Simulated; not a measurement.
Level of theory: DFT PBE, scalar-relativistic, plane waves, PAW. Cutoff 420 eV, Γ-centred meshes of about 0.25 Å⁻¹ or finer for metals and 0.3 Å⁻¹ for insulators (2π included), Gaussian smearing. No spin polarisation.

Temperature and zero-point effects are left out.

Compare these two cells of AlGeSbH₂, each relaxed at this level.

1.

```
CELL_PARAMETERS angstrom
6.19602 0.00000 0.00000
0.00000 4.22844 0.00000
-1.22807 0.00000 6.84187
ATOMIC_POSITIONS crystal
Al 0.67395 0.00000 0.77313
Al 0.32605 0.00000 0.22687
Ge 0.10034 0.50000 0.68427
Ge 0.89966 0.50000 0.31573
Sb 0.50000 0.50000 0.50000
Sb 0.50000 0.50000 0.00000
H 0.94921 0.22366 0.76593
H 0.94921 0.77634 0.76593
H 0.05079 0.22366 0.23407
H 0.05079 0.77634 0.23407
```

2.

```
CELL_PARAMETERS angstrom
3.34970 0.00000 0.00000
0.00000 5.14827 0.00000
0.00000 0.00000 4.84220
ATOMIC_POSITIONS crystal
Al 0.50000 0.50000 0.61207
Ge 0.50000 0.00000 0.44760
Sb 0.00000 0.00000 0.98571
H 0.00000 0.50000 0.50566
H 0.50000 0.50000 0.94897
```

Question: Which would you expect to be lower, and how large is the difference?

Answer: Cell 1 is lower, by 32 meV/atom. Cell 1 has space group P2/m (No. 10), 17.9 Å³/atom and no gap on its mesh; cell 2 has space group Pmm2 (No. 25), 16.7 Å³/atom and no gap. The shortest distance is 1.66 Å (Ge–H) in cell 1 and 1.63 Å (Al–H) in cell 2. The lower one is the more open, so pressure narrows the difference. Even the lower one lies +0.31 eV/atom against the reference forms of the elements (uncorrected), so neither is stable at this level. In cell 1, Al is surrounded by 2 H at 1.96 Å and 4 Sb at 2.92–2.95 Å; Ge is surrounded by 2 H at 1.66 Å, 1 Ge at 2.64 Å, 2 Sb at 2.98–3.00 Å, 4 H at 3.28–3.30 Å, 2 Al at 3.52 Å and 1 Sb at 3.71 Å; Sb on its first site is surrounded by 4 Al at 2.92 Å, 2 Ge at 2.98 Å, 4 H at 3.27 Å, 2 Sb at 3.48 Å and 2 Ge at 3.71 Å; around H lie 1 Ge at 1.66 Å, 1 H at 1.89 Å, 1 Al at 1.96 Å, 1 H at 2.34 Å, 1 H at 3.20 Å, 1 Sb at 3.27 Å and 2 Ge at 3.28–3.30 Å; 1 more site not described. In cell 2, Al is surrounded by 1 H at 1.63 Å, 2 H at 1.75 Å and 2 Ge at 2.69 Å; Ge is surrounded by 2 Al at 2.69 Å, 2 Sb at 2.79 Å, 4 H at 3.08 Å, 2 Sb at 3.10 Å, 2 Ge at 3.35 Å and 4 H at 3.53–3.54 Å; Sb has 2 Ge at 2.79 Å, 4 H at 3.08 Å and 2 Ge at 3.10 Å; H on its first site is surrounded by 2 Al at 1.75 Å, 2 H at 2.72 Å and 4 Ge at 3.08 Å; 1 more site not described. Both come from trial cells of a structure search, whose lowest cell (Cmcm, 18.0 Å³/atom) lies 179 meV/atom below the lower of the two.

These runs have no spin–orbit coupling, which can matter for Sb. With hydrogen, zero-point motion can shift such differences by 10 meV/atom or more. Cells relaxed within their symmetry can be saddle points. Some candidate types were left out of the draw beforehand, so a known form may be missing.

Run times: 3 of the runs behind this (PBE cell relaxation; inputs of 5 to 10 atoms) needed 2.8 to 9.5 min of wall time each, on one thread of Arm Neoverse V1. Launch command: `dft run input.yaml --threads 1 --pin off --max-ram 2560MiB --backend cpu --events-out ev --progress --plain --runs-dir out`. The hosts were shared, so the times are rough. The program was a development build.
